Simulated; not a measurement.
zincblende-structured NiP

Level of theory: DFT, r²SCAN, scalar-relativistic, collinear spin; plane waves to 500 eV with PAW datasets, Γ-centred 12×12×12 mesh, 0.05 eV Gaussian smearing. The datasets are the program's generated set soft_2.

```yaml
crystal:
  lattice:
    - [0.00000, 2.49871, 2.49871]
    - [2.49871, 0.00000, 2.49871]
    - [2.49871, 2.49871, 0.00000]
  atoms:
    - { symbol: Ni, position: [0.00000, 0.00000, 0.00000] }
    - { symbol: P, position: [0.25000, 0.25000, 0.25000] }
```

The start was a prototype's sites filled with these elements. The Crystallography Open Database lists the compound in space group Pbca, so this is a trial structure.

Magnetic state: non-magnetic, site spin moments none.

The cell has space group F-43m (read at 0.01 Å). In it the stress is 0.00, 0.00, 0.00, 0.00, 0.00, 0.00 GPa and the largest force component 0.000 eV/Å. Each change below starts from this cell, without further relaxation. Stress is in GPa, positive in compression, in the order xx, yy, zz, yz, xz, xy; energies are counted from the cell above and are free energies with the smearing's entropy, which match forces and stress in a metal.

Task: What happens when atom 2 (P) is moved by 0.02 Å along x?

Result: The energy changes by 2.2 meV per cell, and the force on it along the shift is -0.222 eV/Å (−F/u = 11.12 eV/Å²). Stress: 0.00, 0.04, 0.04, -1.14, 0.00, 0.00.
```tsv
atom	Fx (eV/Å)	Fy	Fz
Ni1	0.222	0.000	0.000
P2	-0.222	0.000	0.000
```
In a harmonic crystal the energy would rise by −½F·u = ½ × 11.12 × 0.02² eV = 2.2 meV, which matches.

Task: What stress follows from an engineering strain of 1 % in xy, atoms carried along?

Result: -0.03, -0.03, 0.13, 0.00, 0.00, -0.51 GPa; the energy changes by 0.5 meV per cell.
| atom | Fx (eV/Å) | Fy | Fz |
| --- | --- | --- | --- |
| Ni1 | 0.000 | 0.000 | 0.110 |
| P2 | 0.000 | 0.000 | -0.110 |
The change of the stress over the strain gives a clamped-atom stiffness of about 51 GPa for this component.

Time and hardware: 3 timed runs behind this (inputs of 2 atoms) took 47 to 79 s of wall time each, on 2 threads of Arm Neoverse V2. Launch command: `dft run input.yaml --threads 2 --pin off --max-ram 2662MiB --backend cpu --events-out ev --progress --plain --runs-dir out`. The hosts were shared, and the program was a development build.
